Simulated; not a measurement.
**Two states of SrCoF3**

```
Sr F Co
1.0
     3.99724    0.01474    0.00037
     0.01474    4.01497    0.01091
     0.00037    0.01091    4.02571
Sr F Co
1 3 1
Direct
  0.93170 0.01463 0.01896
  0.97020 0.57952 0.51616
  0.52448 0.01895 0.48321
  0.47991 0.50076 0.00428
  0.48797 0.47313 0.47099
```

The numbers come from plane-wave PAW DFT: PBE, with U_eff = 3.32 eV on Co d (all-electron-ortho-atomic projectors), 420 eV, 5×5×5 Γ-centred k points, fermi-dirac occupations (width 0.1 eV). Nothing was relaxed.

State A: Co5 up (collinear spin). State B: no moments (no spin polarisation).

Q: Which state is lower, and how do they differ?

A: State A is lower by 407.4 meV an atom at zero smearing; in free energy at this smearing B lies +398.6 meV an atom from A.

| state | free energy (meV/atom) | largest moment in a small sphere (μB) | net moment (μB/cell) | gap on mesh (eV) | pressure (GPa) | largest force (eV/Å) |
| --- | --- | --- | --- | --- | --- | --- |
| A | 0.0 | 1.69 | 2.01 | 0.04 (under the smearing) | 15.2 | 3.68 |
| B | 398.6 | 0.00 | 0.00 | metal | 12.3 | 2.68 |

Origin: a cell with a point defect, so it need not be a known compound. Caveats: another magnetic order, which this cell may not hold, can open a gap; the k mesh is coarse if the cell is a metal; atoms or cell far from equilibrium.

Time and hardware: of two timed runs behind this (inputs of 5 atoms), the shorter needed 17 s of wall time and the longer 22 s, on one thread of AMD EPYC 9R14 (Zen 4). Launch command: `dft run input.yaml --threads 1 --pin off --max-ram 2560MiB --backend cpu --events-out ev --progress --plain --runs-dir out`. The hosts were shared, and the program was a development build.
